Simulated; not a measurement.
## Relaxing phosphorus (A15)

Computed with an electronic-structure code, DFT, RPBE, plane waves (420 eV) with PAW, scalar-relativistic. The PAW files were generated under PBE, with cores re-solved for the functional.

k-point mesh 5×5×5, Fermi-Dirac smearing 0.1 eV, no spin polarisation. Cell and atoms relax.

Starting structure:

```yaml
crystal:
  lattice:
    - [4.9567132665, 0.0, 0.0]
    - [0.0, 4.9567132665, 0.0]
    - [0.0, 0.0, 4.9567132665]
  atoms:
    - { symbol: P, position: [0.0, 0.0, 0.0] }
    - { symbol: P, position: [0.5, 0.5, 0.5] }
    - { symbol: P, position: [0.25, 0.0, 0.5] }
    - { symbol: P, position: [0.75, 0.0, 0.5] }
    - { symbol: P, position: [0.5, 0.25, 0.0] }
    - { symbol: P, position: [0.5, 0.75, 0.0] }
    - { symbol: P, position: [0.0, 0.5, 0.25] }
    - { symbol: P, position: [0.0, 0.5, 0.75] }
hamiltonian:
  xc: rpbe
  pseudopotentials:
    kind: paw
    paw:
      P: "pseudopotentials/P.paw"
basis:
  ecutwfc: 420
  fft_grid_basis: typed
kpoints:
  mp_grid: { grid: [5, 5, 5], shift: [0, 0, 0] }
magnetization:
  spin_polarized: false
scf:
  occupations: { method: fermi_dirac, width: 0.1 }
relax:
  max_steps: 60
  f_tol: 0.01
  cell: {}
```

**Question.** What cell does the relaxation end in?

**Answer.** Pm-3n with a = 4.925 Å; 14.94 Å³ per atom against 15.22 at the start (-1.9 %).

**Question.** How much energy does the relaxation gain?

**Answer.** 1.4 meV per atom.

Cost: the RPBE relaxation behind this (8 atoms in its input) took 3.3 s on 4 threads of Intel Xeon Platinum 8375C (Ice Lake), with a peak memory of 0.48 GiB. Command: `dft run input.yaml --threads 4 --pin off --max-ram 8192MiB --backend cpu --events-out ev --progress --plain --runs-dir out`. The host was shared, and the program was a development build.
